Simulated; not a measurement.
The cell is Al4SbP3, ordered on the zincblende lattice (R3m) with 8 atoms a cell; cell and atoms were relaxed with r2SCAN. Space group R3m (No. 160), trigonal; a = 3.991 Å, c = 39.261 Å in the conventional setting, 22.57 Å³ an atom. P has 4 Al at 2.37–2.42 Å; P has 4 Al at 2.38–2.42 Å; Sb has 4 Al at 2.56–2.65 Å; Al has 4 P at 2.38–2.42 Å; Al has 3 P at 2.42 Å and 1 Sb at 2.65 Å; Al has 1 P at 2.37 Å and 3 Sb at 2.56 Å.

```
CELL_PARAMETERS angstrom
1.99566 1.15220 13.08696
-1.99566 1.15220 13.08696
0.00000 -2.30439 13.08696
ATOMIC_POSITIONS crystal
P 0.00415 0.00415 0.00415
P 0.75008 0.75008 0.75008
P 0.49617 0.49617 0.49617
Sb 0.24901 0.24901 0.24901
Al 0.68955 0.68955 0.68955
Al 0.43564 0.43564 0.43564
Al 0.18156 0.18156 0.18156
Al 0.94384 0.94384 0.94384
```

4 runs of the program on this cell differ in the functional (and in the settings that go with it). Levels are in eV from each run's valence top; v1 is the last filled band, c1 the first empty one.

Run A, mean stress 0.0 GPa (compression positive):
```tsv
point	v4	v3	v2	v1	c1	c2
Γ	-1.95	-1.40	0.00	0.00	1.15	1.50
T	-1.94	-1.94	-0.01	-0.01	1.19	1.50
H₂	-3.36	-3.22	-3.04	-2.70	1.72	1.77
L	-3.10	-2.81	-2.73	-1.53	0.63	1.05
```

Run B, mean stress +1.3 GPa (compression positive):
```tsv
point	v4	v3	v2	v1	c1	c2
Γ	-1.85	-1.33	0.00	0.00	0.75	1.03
T	-1.83	-1.83	-0.01	-0.01	0.81	1.09
H₂	-3.22	-3.08	-2.90	-2.58	1.43	1.48
L	-2.99	-2.71	-2.59	-1.45	0.40	0.79
```

Run C, mean stress 0.0 GPa (compression positive):
```tsv
point	v4	v3	v2	v1	c1	c2
Γ	-2.01	-1.42	0.00	0.00	1.44	1.77
T	-2.00	-2.00	-0.01	-0.01	1.50	1.79
H₂	-3.50	-3.35	-3.16	-2.76	2.06	2.11
L	-3.23	-2.88	-2.83	-1.59	0.97	1.38
```

Run D, mean stress -0.1 GPa (compression positive):
```tsv
point	v4	v3	v2	v1	c1	c2
Γ	-2.03	-1.42	0.00	0.00	2.12	2.44
T	-2.02	-2.02	-0.01	-0.01	2.18	2.47
H₂	-3.55	-3.39	-3.20	-2.78	2.73	2.78
L	-3.26	-2.91	-2.86	-1.61	1.65	2.05
```

Problem. Match the runs to PBE, r2SCAN, HSE06, PBE0.

Solution. A is r2SCAN, B is PBE, C is HSE06, D is PBE0. In order of the gap: PBE 0.17, r2SCAN 0.40, HSE06 0.71, PBE0 1.38 eV.

The cell comes from a prototype generator: it can be a known phase or a hypothetical one. Spin polarisation is off.

Spin-orbit coupling is left out, which matters wherever the heavy atoms make up the band edges.

The program warns that its thresholds are loose for a hybrid's stress.

Wall-clock times with 8 atoms in the input: PBE band structure, 14 s; r2SCAN single point, 22 s; r2SCAN relaxation, 42 s; PBE relaxation, 61 s; HSE06 single point, 4.8 min; PBE0 single point, 5.7 min. They ran on 4 threads of Intel Xeon Platinum 8259CL (Skylake/Cascade Lake). Launch command: `dft run input.yaml --threads 4 --pin off --max-ram 6451MiB --backend cpu --events-out ev --progress --plain --runs-dir out`. The times give a sense of scale, and aren't a controlled comparison. The hosts were shared, and the program was a development build.
